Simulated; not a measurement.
Theory: DFT PBE, scalar-relativistic, plane waves, PAW. Settings: cutoff 420 eV, Γ-centred meshes spaced at most about 0.3 Å⁻¹, and about 0.25 Å⁻¹ or finer for metals (2π included), Gaussian smearing. Collinear spin in cells that started with moments and kept them past the coarse steps, no spin elsewhere.

Temperature and zero-point effects are left out.

Two relaxed structures of RuF5:

1. (site moments Ru 3.4; F 0.3 (×2), 0.2 (×3) μB)

Space group P6/mmm (No. 191). a = 4.024 Å, b = 4.024 Å, c = 5.322 Å, α = 90.00°, β = 90.00°, γ = 120.00°
```
atom  site  symmetry       x       y       z
  Ru    1a     6/mmm  0.0000  0.0000  0.0000
   F    2c      -6m2  0.3333  0.6667  0.0000
   F    3g       mmm  0.5000  0.0000  0.5000
```

2. (site moments Ru 3.8; F 0.3, -0.4 (×4) μB)

Space group F-43m (No. 216). a = 6.295 Å, b = 6.295 Å, c = 6.295 Å, α = 90.00°, β = 90.00°, γ = 90.00°
```
atom  site  symmetry       x       y       z
  Ru    4a      -43m  0.0000  0.0000  0.0000
   F    4c      -43m  0.2500  0.2500  0.2500
   F   16e       .3m  0.1257  0.3743  0.8743
```

**Question.** Which is lower in energy, and by how much?

**Answer.** Cell 1 is lower, by 93 meV/atom. Cell 1 has space group P6/mmm (No. 191), 12.4 Å³/atom and no gap on its mesh; cell 2 has space group F-43m (No. 216), 10.4 Å³/atom and no gap. Counting F atoms around Ru (those within 1.25 times the shortest such distance or 1.15 times the sum of covalent radii, 1.27 where that leaves under three; the shortest distance is added where it exceeds 1.18 times the sum of covalent radii), cell 1 has Ru 6 and cell 2 has Ru 16 from 2.6 Å. Both come from invented guesses. A third cell relaxed alike, in P6/mmm, lies 0.95 eV/atom below the lower of the two. The part of the Crystallography Open Database at hand lists RuF5 in space group No. 14, which no cell shown has.

Weakly bound directions are ill-defined at this level, which has no dispersion term (P6/mmm), and this can change margins and order among such cells. Another magnetic order may lie lower. Cells relaxed within their symmetry can be saddle points.

Timing: 3 of the runs behind this (PBE cell relaxation; inputs of 6 atoms) took 93 s to 8.2 min of wall time each, on one thread of Arm Neoverse V1. Launch command: `dft run input.yaml --threads 1 --pin off --max-ram 2560MiB --backend cpu --events-out ev --progress --plain --runs-dir out`. The hosts were shared with other jobs. The program was a development build.
